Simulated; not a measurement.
Level of theory: DFT PBE, scalar-relativistic, plane waves, PAW. All cells share a 420 eV cutoff and Γ-centred k meshes spaced about 0.3 Å⁻¹ or finer (0.25 for metals, 2π included). No spin polarisation.

These are static total energies at zero pressure.

Compare these two cells of SnGe7, each relaxed at this level.

A.

```xyz
8
Lattice="4.1547 0.0000 0.0000 0.0000 4.1547 0.0000 0.0000 0.0000 11.7747" Properties=species:S:1:pos:R:3 pbc="T T T"
Sn    0.0000    0.0000    0.0000
Ge    2.0773    2.0773    8.7309
Ge    0.0000    2.0773    7.3079
Ge    2.0773    2.0773    3.0438
Ge    2.0773    0.0000    4.4667
Ge    2.0773    0.0000   10.1445
Ge    0.0000    2.0773    1.6302
Ge    0.0000    0.0000    5.8873
```

B.

```xyz
16
Lattice="8.2826 0.0000 0.0000 -4.1413 7.1730 0.0000 0.0000 0.0000 6.8240" Properties=species:S:1:pos:R:3 pbc="T T T"
Sn    0.0000    4.7820    3.8444
Sn    4.1413    2.3910    0.4324
Ge    2.1511    6.0239    2.9409
Ge   -2.1511    6.0239    2.9409
Ge    0.0000    2.2980    2.9409
Ge    4.1413    2.3910    3.1099
Ge    4.1413    4.8157    3.8396
Ge    2.0415    1.1787    3.8396
Ge    6.2411    1.1787    3.8396
Ge    4.1413    4.8749    6.3529
Ge    1.9902    1.1490    6.3529
Ge    6.2925    1.1490    6.3529
Ge    0.0000    4.7820    6.5219
Ge    2.0998    5.9943    0.4276
Ge   -2.0998    5.9943    0.4276
Ge    0.0000    2.3573    0.4276
```

Problem. Which would you expect to be lower, and how large is the difference?

Solution. A is lower, by 12 meV/atom. A has Sn and Ge ordered on diamond sites, space group P-4m2 (No. 115), 25.4 Å³/atom and no gap on its mesh; B has Sn and Ge ordered on lonsdaleite sites, space group P6_3mc (No. 186), 25.3 Å³/atom and no gap. In A, Sn has 4 Ge at 2.64 Å; Ge on a site of symmetry 2mm is surrounded by 4 Ge at 2.51–2.52 Å; Ge on a second site of symmetry 2mm has 4 Ge at 2.52 Å; 2 more sites not described. In B, around Sn lie 4 Ge at 2.64–2.68 Å; Ge on a site of symmetry m has 3 Ge at 2.50–2.51 Å and 1 Sn at 2.64 Å; around Ge on a site of symmetry 3m lie 3 Ge at 2.53 Å and 1 Sn at 2.68 Å; 1 more site not described. Both come from trial cells of a structure search.

The zero gap of P-4m2, P6_3mc may come from the functional, which often closes small gaps. With atoms moved at random, A came back. B had no clear such test and can be a saddle point.

Wall time of the runs, where recorded: PBE cell relaxation (2 runs, 8 to 16 atoms), 4.3 to 10 min each on one thread; PBE phonon run, 33 min on 3 threads. They ran on Intel Xeon at 2.7 GHz. Launch command of the longest: `dft run input.yaml --threads 3 --pin off --max-ram 7680MiB --backend cpu --events-out ev --progress --plain --runs-dir out`. This isn't a like-for-like benchmark. The hosts were shared, so the times are rough. The program was a development build.
